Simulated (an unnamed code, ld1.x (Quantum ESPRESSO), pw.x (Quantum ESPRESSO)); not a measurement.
**Equation-of-state test of one ultrasoft potential (Sb (Z = 51))**

```json
{
 "Element": "antimony (Sb)",
 "Generator": "ld1.x (Quantum ESPRESSO) 7.5",
 "Type": "ultrasoft",
 "Functional": "PBE",
 "Relativity": "scalar-relativistic",
 "Frozen core": "[Kr] 4d10",
 "Valence charge": "5",
 "Reference configuration": "5s2 5p3",
 "Partial waves": "5s (bound): rcut 1.45, rcutus 1.85 bohr; 5s channel at 2.65 Ry: rcut 1.45, rcutus 1.85 bohr; 5p (bound): rcut 2.05, rcutus 2.65 bohr; 5p channel at 0.05 Ry: rcut 2.05, rcutus 2.65 bohr; 5d channel at 0.35 Ry: rcut 2.30, rcutus 2.70 bohr; 5d channel at 2.5 Ry: rcut 2.30, rcutus 2.70 bohr",
 "Local potential": "all-electron potential smoothed inside 1.70 bohr (lloc = -1)",
 "Core correction": "Bessel-smoothed model core, default radius (core density twice the valence density)",
 "Augmentation charge": "PSQ, radius 1.65 bohr"
}
```

Crystal test: diamond Sb in pw.x 7.5, no spin, 8³ k-points, Fermi–Dirac smearing 0.01 Ry, cutoffs 40/320 Ry. The reference is all-electron LAPW (unnamed code) with the same functional, mesh and smearing; V0 and B0 come from Birch–Murnaghan fits to the pressures at five volumes. Errors are pseudo minus all-electron; Δ is the rms difference of the E(V) curves that follow from these fits, minima aligned, over ±6 % about the mean V0. Mesh and smearing are coarse, so the numbers serve the comparison and aren't converged zero-temperature values; the lattice is a test structure that the element need not adopt.

All-electron: a0 = 6.995 Å (V0 = 42.78 Å³/atom), B0 = 31.2 GPa.

Q: How far does the potential miss the all-electron equation of state?

A: mean pressure error (GPa): -0.00; a0 (Å): 6.995; a0 error (%): -0.01; B0 error (%): +1.1; Δ (meV/atom): 0.1. The logarithmic derivative shows an extra or strongly shifted pseudo pole above the reference energy (s near 0.41 Ry).

```csv
V (Å³/atom),P all-electron (GPa),P pseudo (GPa)
40.654,1.77,1.78
41.724,0.82,0.83
42.794,-0.01,-0.01
43.864,-0.74,-0.75
44.934,-1.39,-1.41
```

Q: At the middle volume, how do free energy and pressure move when the wave cutoff is lowered (ecutrho held at 320 Ry)?

A:

```
cutoff (Ry)  shift of F (meV/atom)  shift of P (GPa)
         18                   +9.8             -0.00
         24                   +3.0             -0.03
         32                   +1.1             +0.01
```

The run at the middle volume (29 k-points, 7 iterations) took about 15 s on one core of a shared host (Neoverse-V2, 96 threads, 742 GiB, load 35).
